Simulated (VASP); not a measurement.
# TiN in VASP: relaxation of the atoms with PBE

Aim: the relaxation of the atoms of TiN with PBE.

Program: VASP 6.6.1. These are calculated values, not measurements. Logs are shortened: lines on timing, memory, paths and dates and some standing lists are left out, and cuts for length are marked.

### 1 The structure

The cell holds a slab with vacuum, 18 atoms: a = 2.998 Å, b = 2.998 Å, c = 30.960 Å, α = 90.00°, β = 90.00°, γ = 90.00°.

The cell was built by a generator and needn't be a form met in nature.

### 2 Relaxation of the atoms, PBE

Contents of INCAR:

```
ALGO = Normal
EDIFF = 1E-6
EDIFFG = -0.01
ENCUT = 520
GGA = PE
IBRION = 2
ISIF = 2
ISMEAR = 1
KPAR = 4
LASPH = True
LCHARG = False
LREAL = False
LWAVE = False
NELM = 60
NSW = 40
PREC = Accurate
SIGMA = 0.1
```

Contents of KPOINTS:

```
k-points
0
Gamma
  11 11 1
```

Contents of POSCAR:

```
TiN
1.0
    2.9981327522      0.0000000000      0.0000000000
    0.0000000000      2.9981327522      0.0000000000
    0.0000000000      0.0000000000     30.9600000000
Ti N
9 9
Direct
    0.0000000000      0.0000000000      0.2260981912
    0.5000000000      0.5000000000      0.2945736434
    0.0000000000      0.0000000000      0.3630490956
    0.5000000000      0.5000000000      0.4315245478
    0.0000000000      0.0000000000      0.5000000000
    0.5000000000      0.5000000000      0.5684754522
    0.0000000000      0.0000000000      0.6369509044
    0.5000000000      0.5000000000      0.7054263566
    0.0000000000      0.0000000000      0.7739018088
    0.5000000000      0.5000000000      0.2260981912
    0.0000000000      0.0000000000      0.2945736434
    0.5000000000      0.5000000000      0.3630490956
    0.0000000000      0.0000000000      0.4315245478
    0.5000000000      0.5000000000      0.5000000000
    0.0000000000      0.0000000000      0.5684754522
    0.5000000000      0.5000000000      0.6369509044
    0.0000000000      0.0000000000      0.7054263566
    0.5000000000      0.5000000000      0.7739018088
```

Potentials or basis: VASP PAW PBE potentials, release 64 (Ti_sv, N).

Command:

```bash
$ cat potpaw_PBE.64/Ti_sv/POTCAR potpaw_PBE.64/N/POTCAR > POTCAR
$ mpirun -np 4 vasp_std > vasp.out
```

OUTCAR:

```text
EDIFF = 1E-6
   EDIFFG = -0.01
   ENCUT = 520
   GGA = PE
   IBRION = 2
   ISIF = 2
   ISMEAR = 1
   LASPH = True
   LREAL = False
   NELM = 60
   NSW = 40
   PREC = Accurate

 ion  position               nearest neighbor table
   1  0.000  0.000  0.226-  10 2.12  10 2.12  10 2.12  10 2.12  11 2.12
   2  0.500  0.500  0.295-  11 2.12  11 2.12  11 2.12  11 2.12  12 2.12  10 2.12
   3  0.000  0.000  0.363-  12 2.12  12 2.12  12 2.12  12 2.12  11 2.12  13 2.12
   4  0.500  0.500  0.432-  13 2.12  13 2.12  13 2.12  13 2.12  14 2.12  12 2.12
   5  0.000  0.000  0.500-  14 2.12  14 2.12  14 2.12  14 2.12  15 2.12  13 2.12
   6  0.500  0.500  0.568-  15 2.12  15 2.12  15 2.12  15 2.12  14 2.12  16 2.12
   7  0.000  0.000  0.637-  16 2.12  16 2.12  16 2.12  16 2.12  17 2.12  15 2.12
   8  0.500  0.500  0.705-  17 2.12  17 2.12  17 2.12  17 2.12  18 2.12  16 2.12
   9  0.000  0.000  0.774-  18 2.12  18 2.12  18 2.12  18 2.12  17 2.12
  10  0.500  0.500  0.226-   1 2.12   1 2.12   1 2.12   1 2.12   2 2.12
  11  0.000  0.000  0.295-   2 2.12   2 2.12   2 2.12   2 2.12   3 2.12   1 2.12
  12  0.500  0.500  0.363-   3 2.12   3 2.12   3 2.12   3 2.12   2 2.12   4 2.12
  13  0.000  0.000  0.432-   4 2.12   4 2.12   4 2.12   4 2.12   5 2.12   3 2.12
  14  0.500  0.500  0.500-   5 2.12   5 2.12   5 2.12   5 2.12   6 2.12   4 2.12
  15  0.000  0.000  0.568-   6 2.12   6 2.12   6 2.12   6 2.12   5 2.12   7 2.12
  16  0.500  0.500  0.637-   7 2.12   7 2.12   7 2.12   7 2.12   8 2.12   6 2.12
  17  0.000  0.000  0.705-   8 2.12   8 2.12   8 2.12   8 2.12   9 2.12   7 2.12
  18  0.500  0.500  0.774-   9 2.12   9 2.12   9 2.12   9 2.12   8 2.12

  LATTYP: Found a simple tetragonal cell.
 ALAT       =     2.9981327522
 C/A-ratio  =    10.3264273329

  Lattice vectors:

 A1 = (   2.9981327522,   0.0000000000,   0.0000000000)
 A2 = (   0.0000000000,   2.9981327522,   0.0000000000)
 A3 = (   0.0000000000,   0.0000000000,  30.9600000000)

Analysis of symmetry for initial positions (statically):
=====================================================================
 Subroutine PRICEL returns:
 Original cell was already a primitive cell.

 Routine SETGRP: Setting up the symmetry group for a
 simple tetragonal supercell.

 Subroutine GETGRP returns: Found 16 space group operations
 (whereof 16 operations were pure point group operations)
 out of a pool of 16 trial point group operations.

The static configuration has the point symmetry D_4h.

Analysis of symmetry for dynamics (positions and initial velocities):
=====================================================================
 Subroutine PRICEL returns:
 Original cell was already a primitive cell.

 Routine SETGRP: Setting up the symmetry group for a
 simple tetragonal supercell.

 Subroutine GETGRP returns: Found 16 space group operations
 (whereof 16 operations were pure point group operations)
[... 160 lines left out ...]
   LRPA    =     F    only Hartree local field effects (RPA)
 conjugate gradient relaxation of ions
 non-spin polarized calculation
 Methfessel and Paxton  Order N= 1 SIGMA  =   0.10
  energy-cutoff  :      520.00
  volume of cell :      278.29
 maximum number of plane-waves:      7537
 NGX is ok and might be reduce to    24
   NGX = 11   NGY = 11   NGZ =115

--------------------------------------- Ionic step        1  -------------------------------------------

 number of electron     152.9999980 magnetization

 Free energy of the ion-electron system (eV)
  ---------------------------------------------------
  ext. energy  EPLUGINS =         0.00000000
  ---------------------------------------------------
  free energy    TOTEN  =      -174.96208097 eV

  energy without entropy =     -174.96678909  energy(sigma->0) =     -174.96365034

------------------------ aborting loop because EDIFF is reached ----------------------------------------

  FORCE on cell =-STRESS in cart. coord.  units (eV):
  Direction    XX          YY          ZZ          XY          YZ          ZX
  --------------------------------------------------------------------------------------
  -------------------------------------------------------------------------------------
  Total       -3.2179314     -3.2179314     -1.3702178      0.0000000      0.0000000     -0.0000000
  in kB      -18.5261293    -18.5261293     -7.8885562      0.0000000      0.0000000     -0.0000000
  external PRESSURE =     -14.9802716 kB  Pullay stress =       0.0000000 kB
[... 137 lines left out ...]
  FREE ENERGIE OF THE ION-ELECTRON SYSTEM (eV)
  ---------------------------------------------------
  free  energy   TOTEN  =      -175.3057065936 eV

  energy  without entropy=     -175.3064954563  energy(sigma->0) =     -175.30596955

[... ionic steps 4 to 7 ...]

--------------------------------------- Ionic step        8  -------------------------------------------

 number of electron     152.9999973 magnetization

------------------------ aborting loop because EDIFF is reached ----------------------------------------
[... 99 lines left out ...]
--------------------------------------- Ionic step       10  -------------------------------------------

 number of electron     152.9999973 magnetization

 Free energy of the ion-electron system (eV)
  ---------------------------------------------------
  ext. energy  EPLUGINS =         0.00000000
  ---------------------------------------------------
  free energy    TOTEN  =      -175.34365019 eV

  energy without entropy =     -175.34764790  energy(sigma->0) =     -175.34498276

 E-fermi :   5.9510     XC(G=0):  -8.5734

 val. band max:        5.9412486209   @ k =   0.1818   0.1818   0.0000
 cond. band min:       5.9649832924   @ k =   0.1818   0.0000   0.0000
 fundamental gap:      0.0237346715
 Fermi energy:         5.9509882726

 k-point     1 :       0.0000    0.0000    0.0000
  band No.  band energies     occupation
      1     -51.9491      2.00000
      2     -51.9349      2.00000
      3     -51.9042      2.00000
      4     -51.9034      2.00000
      5     -51.8766      2.00000
      6     -51.8713      2.00000
[... 1900 lines left out ...]
     87       7.9032     -0.00000
     88       8.0647      0.00000
 [bands above 88 left out]

------------------------ aborting loop because EDIFF is reached ----------------------------------------

  FORCE on cell =-STRESS in cart. coord.  units (eV):
  Direction    XX          YY          ZZ          XY          YZ          ZX
  --------------------------------------------------------------------------------------
  -------------------------------------------------------------------------------------
  Total       -2.5385205     -2.5385205     -0.2135842      0.0000000     -0.0000000      0.0000000
  in kB      -14.6146560    -14.6146560     -1.2296373      0.0000000     -0.0000000      0.0000000
  external PRESSURE =     -10.1529831 kB  Pullay stress =       0.0000000 kB
[... 33 lines left out ...]
  FREE ENERGIE OF THE ION-ELECTRON SYSTEM (eV)
  ---------------------------------------------------
  free  energy   TOTEN  =      -175.3436501896 eV

  energy  without entropy=     -175.3476478955  energy(sigma->0) =     -175.34498276

 reached required accuracy - stopping structural energy minimisation
```

OSZICAR:

```text
N       E                     dE             d eps       ncg     rms          rms(c)
DAV:   1     0.249366274843E+04    0.24937E+04   -0.77359E+04  4014   0.195E+03
DAV:   2     0.290926960687E+03   -0.22027E+04   -0.21453E+04  3838   0.627E+02
DAV:   3    -0.165334039148E+03   -0.45626E+03   -0.44508E+03  5646   0.241E+02
DAV:   4    -0.219276383601E+03   -0.53942E+02   -0.53528E+02  5852   0.804E+01
[... 132 lines left out ...]
DAV:   3    -0.175343669280E+03    0.97960E-04   -0.16015E-03  5649   0.241E-01    0.301E-02
DAV:   4    -0.175343653173E+03    0.16107E-04   -0.20741E-04  6171   0.954E-02    0.140E-02
DAV:   5    -0.175343651148E+03    0.20250E-05   -0.30837E-05  5321   0.457E-02    0.974E-03
DAV:   6    -0.175343650338E+03    0.81039E-06   -0.12333E-05  4513   0.270E-02    0.485E-03
DAV:   7    -0.175343650190E+03    0.14794E-06   -0.30257E-06  3334   0.135E-02
  10 F= -.17534365E+03 E0= -.17534498E+03  d E =-.287403E-04
```

CONTCAR:

```text
TiN
   1.00000000000000
     2.9981327522000001    0.0000000000000000    0.0000000000000000
     0.0000000000000000    2.9981327522000001    0.0000000000000000
     0.0000000000000000    0.0000000000000000   30.9600000000000009
  Ti              N
     9     9
Direct
     1.0000000000000000    1.0000000000000000    0.2295324645961509
     0.5000000000000000    0.5000000000000000    0.2948743031820583
     0.0000000000000000    0.0000000000000000    0.3617862620255546
     0.5000000000000000    0.5000000000000000    0.4324288930026575
     0.0000000000000000    0.0000000000000000    0.5000000000000000
     0.5000000000000000    0.5000000000000000    0.5675711069973426
[... 10 lines left out ...]
     0.0000000000000000    0.0000000000000000    0.7063266979116983
     0.5000000000000000    0.5000000000000000    0.7763393884881221

  0.00000000E+00  0.00000000E+00  0.00000000E+00
  0.00000000E+00  0.00000000E+00  0.00000000E+00
  0.00000000E+00  0.00000000E+00  0.00000000E+00
  0.00000000E+00  0.00000000E+00  0.00000000E+00
  0.00000000E+00  0.00000000E+00  0.00000000E+00
  0.00000000E+00  0.00000000E+00  0.00000000E+00
[... 10 lines left out ...]
  0.00000000E+00  0.00000000E+00  0.00000000E+00
  0.00000000E+00  0.00000000E+00  0.00000000E+00
```

Run time: 20 min. Hardware: 4 MPI ranks of AMD EPYC 9R45 (Zen 5), shared host; peak memory 0.63 GiB.

Results:

| Quantity | Value |
| --- | --- |
| Free energy | -175.3437 eV |
| Energy gained by relaxing | 21.2 meV/atom |
| Ionic steps | 10 |
| Largest force after relaxing | 0.006 eV/Å |
| Band gap on the k mesh | none (metal or under the smearing width) |

Forces on the atoms (eV/Å):
```
Ti   0.000  0.000  0.005
Ti   0.000  0.000 -0.001
Ti   0.000  0.000 -0.003
Ti   0.000  0.000 -0.006
Ti   0.000  0.000  0.000
Ti   0.000  0.000  0.006
Ti   0.000  0.000  0.003
Ti   0.000  0.000  0.001
Ti   0.000  0.000 -0.005
N    0.000  0.000  0.002
N    0.000  0.000  0.004
N    0.000  0.000 -0.003
N    0.000  0.000 -0.001
N    0.000  0.000  0.000
N    0.000  0.000  0.001
N    0.000  0.000  0.003
N    0.000  0.000 -0.004
N    0.000  0.000 -0.002
```

The path:
| step | energy change (eV) | largest force (eV/Å) | pressure (GPa) |
| --- | --- | --- | --- |
| 1 | 0.0000 | 1.9756 | -1.50 |
| 2 | -0.3434 | 0.4735 | -0.99 |
| 3 | -0.3436 | 0.4871 | -0.97 |
| 4 | -0.3738 | 0.2584 | -1.04 |
| 5 | -0.3802 | 0.0940 | -1.07 |
| 6 | -0.3813 | 0.0449 | -1.07 |
| 7 | -0.3813 | 0.0452 | -1.06 |
| 8 | -0.3815 | 0.0128 | -1.02 |
| 9 | -0.3815 | 0.0130 | -1.02 |
| 10 | -0.3816 | 0.0063 | -1.02 |

Final structure:
```xyz
18
Lattice="2.9981 0.0000 0.0000 0.0000 2.9981 0.0000 0.0000 0.0000 30.9600" Properties=species:S:1:pos:R:3 pbc="T T T"
Ti    2.9981    2.9981    7.1063
Ti    1.4991    1.4991    9.1293
Ti    0.0000    0.0000   11.2009
Ti    1.4991    1.4991   13.3880
Ti    0.0000    0.0000   15.4800
Ti    1.4991    1.4991   17.5720
Ti    0.0000    0.0000   19.7591
Ti    1.4991    1.4991   21.8307
Ti    0.0000    2.9981   23.8537
N     1.4991    1.4991    6.9245
N     0.0000    0.0000    9.0921
N     1.4991    1.4991   11.2531
N     0.0000    0.0000   13.3407
N     1.4991    1.4991   15.4800
N     0.0000    0.0000   17.6193
N     1.4991    1.4991   19.7069
N     0.0000    0.0000   21.8679
N     1.4991    1.4991   24.0355
```
